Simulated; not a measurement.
The computed numbers are results of PBE, scalar-relativistic (no spin polarisation) in a plane-wave PAW code at 420 eV, 10×10×10 k-mesh, Gaussian smearing of 0.05 eV. The datasets are the program's generated set soft_2.

The calculation on XP, where X is one element, gave:

* Space group: Fm-3m (No. 225)
* Conventional cell: a = 5.857 Å, b = 5.857 Å, c = 5.857 Å, α = 90.00°, β = 90.00°, γ = 90.00°
* Volume: 25.11 Å³/atom
* Band gap: zero (metallic)
* Density of states at the Fermi level: 0.71 states/(eV·atom)
* Bader charges: X 1.78; P -1.78 e
* f electrons (orthogonalised atomic orbitals): X 0.57
* Formation energy from the elements (0 K, uncorrected): -1.57 eV/atom
* Bulk modulus (Birch–Murnaghan): 112 GPa
* Pressure derivative B0′: 4.3

Sites: X on 4b, P on 4a.

Task: Which element is X?
A. Ac
B. Pa
C. Th
D. Ra

Result: C. X is Th, so the compound is ThP.

The start was a prototype's sites filled with these elements; the Crystallography Open Database holds the compound in this structure.

Scalar-relativistic only: spin–orbit splittings of the heavy atoms' levels are missing. The cell is a metal with an odd number of electrons, and spin polarisation wasn't tried.

Cost: 8 of the runs behind this (PBE single point; inputs of 2 atoms) took 1.9 to 11 s of wall time each (median 2 s), on 2 threads (processor not recorded). The program was a development build.
